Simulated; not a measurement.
# Energy ranking of CsGa structures

Method: DFT PBE, scalar-relativistic, plane waves, PAW. All cells share a 420 eV cutoff and Γ-centred k meshes spaced at most about 0.3 Å⁻¹ (about 0.25 or finer for metals, 2π included). No spin polarisation.

The zero of energy is the elements' standard structures at the same level; no fitted shifts are applied.

Temperature and zero-point effects are left out. The comparison covers the computed candidates alone.

Invented guesses were relaxed alike, and ends that match in structure were merged. ΔE counts from the first row. Coordination counts all near atoms (those within 1.25 times the shortest distance at each site; a plus sign parts nearer from farther groups). The ends were matched against large subsets of the Crystallography Open Database and the Materials Project, so a missing match doesn't prove that a structure is unreported.

```tsv
#	reached from	type and space group	atoms	Å³/atom	coordination	ΔE (meV/atom)	gap on mesh (eV)	in databases
1	ordered superstructure of bcc	P4/nmm (No. 129)	4	44.4	Cs 9, Ga 4	0	0.00	no match
2	NaTl (B32) type (Fd-3m)	NaTl (B32), Fd-3m (No. 227)	4	37.1	Cs 8+6, Ga 8+6	91	0.00	no match
3	caesium chloride type (Pm-3m)	caesium chloride, Pm-3m (No. 221)	2	43.7	Cs 8+6, Ga 8+6	212	0.00	no match
```

The lowest: Space group P4/nmm (No. 129), tetragonal, a = 3.926 Å, c = 11.531 Å. Cs is surrounded by 5 Ga at 3.70–3.89 Å and 4 Cs at 3.93 Å; around Ga lie 4 Ga at 2.94 Å and 5 Cs at 3.70–3.89 Å. Its energy over the elements is +0.13 eV/atom. The separate elements lie lower, so it is unstable against them. An observed structure of this formula, if there is one, may be missing.

```xyz
4
Lattice="3.9255 0.0000 0.0000 0.0000 3.9255 0.0000 0.0000 0.0000 11.5308" Properties=species:S:1:pos:R:3 pbc="T T T"
Cs    0.0000    1.9628    2.5503
Cs    1.9628    0.0000    8.9805
Ga    0.0000    1.9628    6.2528
Ga    1.9628    0.0000    5.2780
```

The second: Space group Fd-3m (No. 227), cubic, a = 8.402 Å. Cs is surrounded by 4 Ga at 3.64 Å, 4 Cs at 3.64 Å and 6 Ga at 4.20 Å; Ga is surrounded by 4 Cs at 3.64 Å, 4 Ga at 3.64 Å and 6 Cs at 4.20 Å. Counting all near atoms, the first has Cs 9, Ga 4 and the second has Cs 8+6, Ga 8+6. Cells relaxed within their symmetry can be saddle points. Some types were kept out of the candidates beforehand, so the set may lack a known form.
